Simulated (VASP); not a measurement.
## Mg₂Sn (strained antifluorite), PBE single-point calculation: VASP's output and the unnamed code's

POSCAR

```
Sn Mg
 1.0000000000000000
     0.0000000000000000    3.3799352820999999    3.3461359292999999
     3.3799352820999999    0.0000000000000000    3.3461359292999999
     3.3799352820999999    3.3799352820999999    0.0000000000000000
 Sn  Mg
   1   2
Cartesian
  0.0000000000000000  0.0000000000000000  0.0000000000000000
  1.6899676410499997  1.6899676410499997  1.6730679646499995
  5.0699029231499990  5.0699029231499990  5.0192038939499986
```

VASP ran with the recommended PBE PAW datasets (18 valence electrons in the cell).

From OUTCAR

```
k-points           NKPTS =     30   k-points in BZ     NKDIM =     30   number of bands    NBANDS=     16

   NELECT =      18.0000    total number of electrons

   dimension x,y,z NGX =    36 NGY =   36 NGZ =   36
   dimension x,y,z NGXF=    72 NGYF=   72 NGZF=   72

  energy-cutoff  :      520.00
  volume of cell :       76.45
      direct lattice vectors                 reciprocal lattice vectors
     0.000000000  3.379935282  3.346135929    -0.147931827  0.147931827  0.149426087
     3.379935282  0.000000000  3.346135929     0.147931827 -0.147931827  0.149426087
     3.379935282  3.379935282  0.000000000     0.147931827  0.147931827 -0.149426087

 k-points in reciprocal lattice and weights: KPOINTS created by Atomic Simulation Env
   0.00000000  0.00000000  0.00000000       0.005
   0.16666667  0.00000000  0.00000000       0.037
   0.33333333  0.00000000  0.00000000       0.037
   0.50000000  0.00000000  0.00000000       0.019
   0.16666667  0.16666667  0.00000000       0.009
   0.33333333  0.16666667  0.00000000       0.037
   0.50000000  0.16666667  0.00000000       0.037
  -0.33333333  0.16666667  0.00000000       0.037
   ...

 E-fermi :   4.2977

 k-point     1 :       0.0000    0.0000    0.0000
  band No.  band energies     occupation
      1     -16.6111      2.00000
      2     -16.6089      2.00000
      3     -16.6089      2.00000
      4     -16.5713      2.00000
      5     -16.5688      2.00000
      6      -4.7968      2.00000
      7       4.3474      0.15394
      8       4.3474      0.15394
      9       4.3914      0.01829
     10       5.8389      0.00000
     11       6.4808      0.00000
     12       6.5373      0.00000
     13       6.5373      0.00000
     14       8.4556      0.00000
     15       9.7677      0.00000
     16       9.8825      0.00000

 k-point     2 :       0.1667    0.0000    0.0000
  band No.  band energies     occupation
      1     -16.6105      2.00000
      2     -16.6084      2.00000
      3     -16.6080      2.00000
      4     -16.5712      2.00000
      5     -16.5686      2.00000
      6      -4.5713      2.00000
      7       2.5022      2.00000
      8       4.0388      2.00000
      9       4.0787      1.99996
     10       5.7579      0.00000
     11       6.9411      0.00000
     12       6.9574      0.00000
     13       7.8388      0.00000
     14       8.7414      0.00000
     15       8.8009      0.00000
     16       9.3343      0.00000

 k-point     3 :       0.3333    0.0000    0.0000
  band No.  band energies     occupation
      1     -16.6097      2.00000
      2     -16.6071      2.00000
      3     -16.6063      2.00000
      4     -16.5708      2.00000
      5     -16.5684      2.00000
      6      -3.9741      2.00000
      7       0.4653      2.00000
      8       3.6385      2.00000
      9       3.6963      2.00000
     10       5.2358      0.00000
     11       6.7946      0.00000
     12       6.8486      0.00000
     13       8.6384      0.00000
     14       9.5669      0.00000
     15       9.6234      0.00000
     16      10.0350      0.00000

 k-point     4 :       0.5000    0.0000    0.0000
  band No.  band energies     occupation
      1     -16.6095      2.00000
      2     -16.6064      2.00000
      3     -16.6055      2.00000
      4     -16.5705      2.00000
      5     -16.5682      2.00000
      6      -3.5139      2.00000
      7      -0.4940      2.00000
      8       3.4894      2.00000
      9       3.5553      2.00000
     10       5.0578      0.00000
     11       6.5512      0.00000
     12       6.6102      0.00000
     13       8.3253      0.00000
     14      11.2374      0.00000
     15      11.3453      0.00000
     16      11.9600      0.00000

 k-point     5 :       0.1667    0.1667    0.0000
  band No.  band energies     occupation
      1     -16.6120      2.00000
      2     -16.6071      2.00000
      3     -16.6071      2.00000
      4     -16.5705      2.00000
      5     -16.5693      2.00000
      6      -4.4917      2.00000
      7       2.7615      2.00000
      8       3.4654      2.00000
      9       3.4655      2.00000
     10       5.4831      0.00000
     11       6.8357      0.00000
     12       7.8575      0.00000
     13       7.8575      0.00000
     14       8.2848      0.00000
     15      10.0563      0.00000
     16      10.0788      0.00000

 k-point     6 :       0.3333    0.1667    0.0000
  band No.  band energies     occupation
      1     -16.6119      2.00000
      2     -16.6057      2.00000
      3     -16.6053      2.00000
      4     -16.5699      2.00000
      5     -16.5695      2.00000
      6      -4.0063      2.00000
      7       1.1185      2.00000
      8       2.8384      2.00000
      9       3.0483      2.00000
     10       5.5069      0.00000
     11       6.7235      0.00000
     12       7.4946      0.00000
     13       8.0915      0.00000
     14      10.2394      0.00000
     15      10.4964      0.00000
     16      10.5653      0.00000

 ...

  Total        0.5731088      0.5731088      0.8233314      0.0000000     -0.0000000      0.0000000
  in kB       12.0103951     12.0103951     17.2542038      0.0000000     -0.0000000      0.0000000
  external PRESSURE =      13.7583314 kB  Pullay stress =       0.0000000 kB

 POSITION                                       TOTAL-FORCE (eV/Angst)
 -----------------------------------------------------------------------------------
      0.00000      0.00000      0.00000         0.000000     -0.000000      0.000000
      1.68997      1.68997      1.67307        -0.000000     -0.000000      0.000000
      5.06990      5.06990      5.01920         0.000000      0.000000     -0.000000
 -----------------------------------------------------------------------------------
    total drift:                               -0.000000      0.000000      0.000000

  FREE ENERGIE OF THE ION-ELECTRON SYSTEM (eV)
  ---------------------------------------------------
  free  energy   TOTEN  =        -7.3957034998 eV

  energy  without entropy=       -7.3954871437  energy(sigma->0) =       -7.39559532
```

Datasets and cutoffs are each program's own. VASP's cell holds 18 valence electrons and the unnamed code's 34. The unnamed code's stress includes a Pulay correction; VASP's doesn't.

What does the unnamed code give for the same cell and level of theory?

gap between bands v and c -0.23 eV (bands overlap: a metal); least direct gap 1.45 eV; pressure 1.5 GPa.

The unnamed code printed

```
SCF 1 converged in 6 iterations: F = -9872.352290 eV  dr2 = 2.50e-9
  greatest PAW one-centre occupation: 1.000 electrons in one spin orbital (limit 2), on the Mg atom at site 2 (counted from 0), in its partial waves of l = 0
NSCF: frozen V_eff on 7 k-points
SCF converged after 6 iterations
Free energy (F): -9872.352290 eV
Harris-Foulkes:  -9872.352290 eV  (|F-HF|=5.48e-9)
Internal energy: -9872.352048 eV  (E = F + TS)
E sigma→0 (E₀):  -9872.352169 eV
Entropy (-TS):   -0.000242 eV (-0.081 meV/atom)
Fermi energy:    7.085709 eV
--- Per-component energies (eV) ---
  E_band       = -822.972104
  E_kinetic    = 339.464209
  E_local      = -4373.186038  (includes V_loc(G=0)·N_el)
  E_nonlocal   = 159.089524
  E_hartree    = 1819.028719
  E_xc         = -439.933426
  E_vxc        = -170.422624  (∫ρ·V_xc dr)
  E_paw        = -4723.717486  (= ΣΔE_a)
  E_vpaw       = -415.974611  (= ΣTr[D̂ρ^β])
  E_aug_tail   = -0.000008  (compensation charges beyond the density's cutoff)
  E_ewald      = -2653.097543
  E_smearing   = -0.000242  (= −TS)
  E_closure    = 0.000000  (closes the sum)
  Σ components = -9872.352290   (vs F -9872.352290, Δ=0.00e0)
--- Forces (eV/Å), atoms counted from 1 ---
  atom   1  Sn    -0.00000000     0.00000000    -0.00000000
  atom   2  Mg     0.00000000     0.00000000     0.00000000
  atom   3  Mg     0.00000000     0.00000000     0.00000000
  max |Σ_I F_I| component: 4.16e-17 eV/Å
--- Stress (GPa, compression-positive) ---
        1.346859       0.000000       0.000000
        0.000000       1.346859       0.000000
        0.000000       0.000000       1.867371
  P = ⅓ Tr σ = 1.5204 GPa (15.204 kbar)
--- Band table (eV; the first three rows and the last of 30) ---
  k-point 0: bands = ["-69.3807", "-69.3795", "-36.1386", "-36.1369", "-36.1369", "-36.1304", "-36.1299", "-36.1299", "-13.8227", "-13.8203", "-13.8203", "-13.7839", "-13.7810", "-2.0092", "7.1319", "7.1319", "7.1758", "8.6300", "9.2707", "9.3270", "9.3270"]
  k-point 1: bands = ["-69.3806", "-69.3796", "-36.1380", "-36.1365", "-36.1365", "-36.1310", "-36.1305", "-36.1304", "-13.8222", "-13.8198", "-13.8194", "-13.7838", "-13.7809", "-1.7830", "5.2903", "6.8246", "6.8645", "8.5494", "9.7299", "9.7461", "10.6278"]
  k-point 2: bands = ["-69.3804", "-69.3798", "-36.1366", "-36.1352", "-36.1352", "-36.1325", "-36.1318", "-36.1317", "-13.8216", "-13.8187", "-13.8177", "-13.7833", "-13.7806", "-1.1842", "3.2552", "6.4255", "6.4833", "8.0276", "9.5822", "9.6362", "11.4248"]
  k-point 29: bands = ["-69.3803", "-69.3799", "-36.1402", "-36.1378", "-36.1378", "-36.1292", "-36.1292", "-36.1291", "-13.8267", "-13.8133", "-13.8133", "-13.7833", "-13.7805", "-0.1867", "2.5647", "4.9904", "4.9904", "6.9425", "7.2649", "14.3875", "14.3875"]
```

Time and hardware: the PBE single point behind this (3 atoms in its input) needed 40 s (wall time) on one MPI rank of Intel Xeon Platinum 8488C. Command: `mpirun -np 1 vasp_std`. The host was shared, so the time is rough.
